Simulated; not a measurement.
Polymorphs of Ti₃Sb₂Se₃

These are results of an electronic-structure code, DFT PBE, scalar-relativistic, plane waves, PAW, not measurements. Settings: cutoff 420 eV, Γ-centred meshes spaced at most about 0.3 Å⁻¹, and about 0.25 Å⁻¹ or finer for metals (2π included), Gaussian smearing. Spin is collinear in cells that carry moments; the others ran without spin or lost their moments.

Energies over the elements count from the elements' standard structures at the same level, with no fitted energy shifts.

Temperature and zero-point effects are left out. Only the structures computed here compete, so a lower one can exist. No dispersion correction is applied, so the spacing and binding between layers, chains or molecules are poorly described (P-3m1), and this can change margins and order among such cells. These runs have no spin–orbit coupling, which can matter for Sb. The reference form of Se is held partly by dispersion forces, which this level lacks. The magnetic state reached may not be the lowest.

Invented guesses were relaxed alike, and ends that match in structure, energy and magnetic state were merged. ΔE counts from the first row. Coordination counts Sb or Se atoms around Ti (for each partner element, those within 1.25 times its shortest distance or 1.15 times the sum of covalent radii, where it is the nearest in units of that sum or under 1.3). The ends were matched against large subsets of the Crystallography Open Database and the Materials Project, so a missing match doesn't prove that a structure is unreported.

| # | reached from | type and space group | atoms | Å³/atom | coordination | ΔE (meV/atom) | gap on mesh (eV) | moments | in databases |
| --- | --- | --- | --- | --- | --- | --- | --- | --- | --- |
| 1 | a cell proposed by chemical analogy | P-3m1 (No. 164) | 8 | 22.8 | Ti 6 | 0 | 0.00 | none | no match |
| 2 | Mn3Fe3Ge2 type (P-6m2) | P-6m2 (No. 187) | 8 | 20.8 | Ti 6 | 147 | 0.00 | none | no match |
| 3 | a cell proposed by chemical analogy | P6_3/mcm (No. 193) | 16 | 20.7 | Ti 9 | 246 | 0.00 | parallel, 0.5 μB | no match |

The lowest: Space group P-3m1 (No. 164), trigonal, a = 3.550 Å, c = 16.707 Å. Around Ti on a site of symmetry 3m lie 3 Se at 2.54 Å and 3 Sb at 2.88 Å; Ti on a site of symmetry -3m has 6 Se at 2.57 Å; Sb is surrounded by 3 Ti at 2.88 Å; Se on a site of symmetry -3m has 6 Ti at 2.54 Å; Se on a site of symmetry 3m has 3 Ti at 2.57 Å. Its energy over the elements is −0.71 eV/atom. It lies below the elements, which doesn't yet make it stable against other compounds or structures. An observed structure of this formula, if there is one, may be missing.

```
Ti Sb Se
1.0
     3.54996    0.00000    0.00000
    -1.77498    3.07436    0.00000
     0.00000    0.00000   16.70712
Ti Sb Se
3 2 3
Direct
  0.66667 0.33333 0.08990
  0.33333 0.66667 0.91010
  0.00000 0.00000 0.50000
  0.33333 0.66667 0.21077
  0.66667 0.33333 0.78924
  0.00000 0.00000 0.00000
  0.33333 0.66667 0.59256
  0.66667 0.33333 0.40744
```

The second: Space group P-6m2 (No. 187), hexagonal, a = 7.430 Å, c = 3.486 Å. Ti is surrounded by 4 Se at 2.61 Å, 2 Sb at 2.91 Å, 4 Ti at 3.40–3.49 Å and 2 Sb at 3.72 Å; Sb on its first site has 6 Ti at 2.91 Å, 2 Sb at 3.49 Å and 6 Se at 3.72 Å; Sb on its second site has 6 Se at 2.95 Å, 2 Sb at 3.49 Å and 6 Ti at 3.72 Å; Se is surrounded by 4 Ti at 2.61 Å, 2 Sb at 2.95 Å, 4 Se at 3.32–3.49 Å and 2 Sb at 3.72 Å. Counting Sb or Se atoms around Ti, the first and the second both have Ti 6. Cells relaxed within their symmetry can be saddle points. Some types were kept out of the candidates beforehand, so the set may lack a known form.
